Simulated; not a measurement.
# LaSb, relaxed from a wurtzite start to space group P6_3/mmc (read at 0.02 Å)

Computed with an electronic-structure code (plane waves, PAW, 420 eV cutoff): PBE, scalar-relativistic, no spin polarisation, 8×8×4 k-mesh, Gaussian smearing of 0.05 eV. The datasets are the program's generated set soft_2.

```
CELL_PARAMETERS angstrom
5.56193 0.00000 0.00000
-2.78097 4.81678 0.00000
0.00000 0.00000 6.48614
ATOMIC_POSITIONS crystal
La 0.66667 0.33333 0.06260
La 0.33333 0.66667 0.56260
Sb 0.66667 0.33333 0.56260
Sb 0.33333 0.66667 0.06260
```

The start was a prototype's sites filled with these elements. The Crystallography Open Database lists the compound in space group Fm-3m (rock salt), so this is a trial structure.

The geometry was relaxed with PBE and stays fixed; the gap of the first row includes a band path, the others are on their meshes. A negative pressure means that the level wants a smaller cell.

| level | k-mesh | gap (eV) | P (GPa) | f electrons (Löwdin) | rough cost (core-min) |
| --- | --- | --- | --- | --- | --- |
| PBE | 8×8×4 | metal | 0.0 | 0.17 | – |

And under PBEsol (8×8×4): gap, pressure?

Gap zero (metallic), pressure -1.7 GPa; cost of the order of 14 core-seconds.

Give the gap and the pressure for LDA (8×8×4).

Gap 0.01 eV (close to the smearing width), pressure -2.7 GPa; cost roughly 13 core-seconds.

And under PBE with spin–orbit coupling (8×8×4): gap, pressure?

Gap 0.02 eV (close to the smearing width), pressure 0.0 GPa; cost of the order of 2.3 core-minutes.

Give the gap and the pressure for r²SCAN (8×8×4, 500 eV).

Gap 0.22 eV, pressure 0.0 GPa; cost of the order of 30 core-seconds.

**Why the levels differ.**

To first order a pressure P at this geometry moves the equilibrium volume by ΔV/V ≈ P/B0, with B0 = 39 GPa from PBE's equation of state: PBEsol −1.67/38.8 = −4.3 %, about 41.6 Å³/atom; LDA −2.70/38.8 = −7.0 %, about 40.4 Å³/atom (from 43.44). These are estimates, not relaxations, and those over 6 % overshoot where the cell shrinks, since it stiffens.

The pressures rise from LDA over PBEsol to PBE. The gradient terms favour an uneven density and so weaken the binding; PBEsol's are smaller than PBE's, and LDA has none.

Gaps under 0.15 eV aren't resolved from a metal at this smearing.

A gap on the mesh alone may close between its points.

Pressures are a third of the stress tensor's trace; costs are rough, on shared cores (Arm Neoverse V2).
